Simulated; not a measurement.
Theory: DFT PBE, scalar-relativistic, plane waves, PAW. Cutoff 420 eV, Γ-centred meshes of about 0.25 Å⁻¹ or finer for metals and 0.3 Å⁻¹ for insulators (2π included), Gaussian smearing. No spin polarisation.

All energies are static (0 K, no zero-point motion).

Compare these two cells of BeZnSe, each relaxed at this level.

A.

Space group P4/nmm:1 (No. 129). a = 3.627 Å, b = 3.627 Å, c = 10.596 Å, α = 90.00°, β = 90.00°, γ = 90.00°
```json
{"atom": "Be", "site": "2a", "symmetry": "-4m2", "x": "0.5000", "y": "0.5000", "z": "0.0000"}
{"atom": "Zn", "site": "2b", "symmetry": "-4m2", "x": "0.5000", "y": "0.5000", "z": "0.5000"}
{"atom": "Se", "site": "2c", "symmetry": "4mm", "x": "0.5000", "y": "0.0000", "z": "0.8721"}
```

B.

Space group P4/nmm:1 (No. 129). a = 3.627 Å, b = 3.627 Å, c = 10.198 Å, α = 90.00°, β = 90.00°, γ = 90.00°
```csv
atom,site,symmetry,x,y,z
Be,2a,-4m2,0.5000,0.5000,0.0000
Zn,2c,4mm,0.5000,0.0000,0.4995
Se,2c,4mm,0.5000,0.0000,0.1329
```

Question: Which would you expect to be lower, and how large is the difference?

Answer: They are level within the accuracy (1 meV/atom apart, with B the lower in these runs). A has space group P4/nmm (No. 129), 23.2 Å³/atom and no gap on its mesh; B has space group P4/nmm (No. 129), 22.4 Å³/atom and no gap. Counting Se atoms around Be and Zn (those within 1.25 times the shortest such distance or 1.15 times the sum of covalent radii; a plus sign parts nearer from farther groups; the shortest distance is added where it is long for a bond), A has Be 4, Zn 4 from 4.3 Å and B has Be 4, Zn 1+4 from 3.7 Å. In A, Be is surrounded by 4 Se at 2.26 Å and 4 Be at 2.56 Å; Zn has 4 Zn at 2.56 Å; around Se lie 4 Be at 2.26 Å. In B, around Be lie 4 Se at 2.26 Å and 4 Be at 2.56 Å; Zn has 4 Zn at 2.56 Å; Se has 4 Be at 2.26 Å. Both come from trial cells of a structure search, whose lowest cell (Pca2_1, 25.0 Å³/atom) lies 48 meV/atom below the lower of the two.

For metals, differences of a few meV/atom aren't resolved. Weakly bound directions are ill-defined at this level, which has no dispersion term (P4/nmm at 23.2 Å³/atom, P4/nmm at 22.4 Å³/atom), and this can change margins and order among such cells. B has imaginary phonons (to 71i cm⁻¹ on its k mesh, which matters in a metal), so it may be a saddle point. A kick in its own cell came back all the same. Other cells relaxed within their symmetry can be saddle points. Some structure types and database cells were kept out of the candidates from the start, so a known form may be missing.

Wall-clock times, where recorded: PBE cell relaxation (3 runs, 6 to 12 atoms), 28 to 59 s each on 1 to 4 threads; PBE phonon run, 5.2 min on 3 threads. They ran on Intel Xeon at 2.7 GHz. Launch command of the longest: `dft run input.yaml --threads 3 --pin off --max-ram 7680MiB --backend cpu --events-out ev --progress --plain --runs-dir out`. This isn't a like-for-like benchmark. The hosts were shared, so the times are rough. The program was a development build.
